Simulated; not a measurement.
## CsCl: reading a single point

```
CELL_PARAMETERS angstrom
0.00000 3.25350 3.25350
3.25350 0.00000 3.25350
3.25350 3.25350 0.00000
ATOMIC_POSITIONS crystal
Cs 0.00000 0.00000 0.00000
Cl 0.50000 0.50000 0.50000
```

Single point with PBE, no spin polarisation. Cutoff 420 eV, PAW datasets, 7×7×7 Γ-centred k mesh, fermi-dirac filling (width 0.0143 eV).

(1) Which element gives electrons and which takes them?

(2) Metal or insulator? Give the gap.

(3) Are the atoms at rest?

(4) Describe some of the short contacts.

Origin: a known structure type with other elements, at an estimated volume, so it need not be a known compound.

Answers

(1) Bader charges in e: Cs +0.81, Cl -0.81. In the mean Cs gives up most and Cl takes most.

(2) The gap is 4.98 eV, direct at the points sampled.

(3) The forces vanish by the symmetry of the sites.

(4) Cs–Cl at 3.25 Å: least valence density 0.12 e/Å³ and ELF 0.08 there, a closed-shell (ionic or weak) contact. Both are smooth PAW fields, read partly inside the augmentation spheres.

Run time: the run behind this (2 atoms in its input) took 8.5 s of wall time on one thread (processor not recorded). The program was a development build.
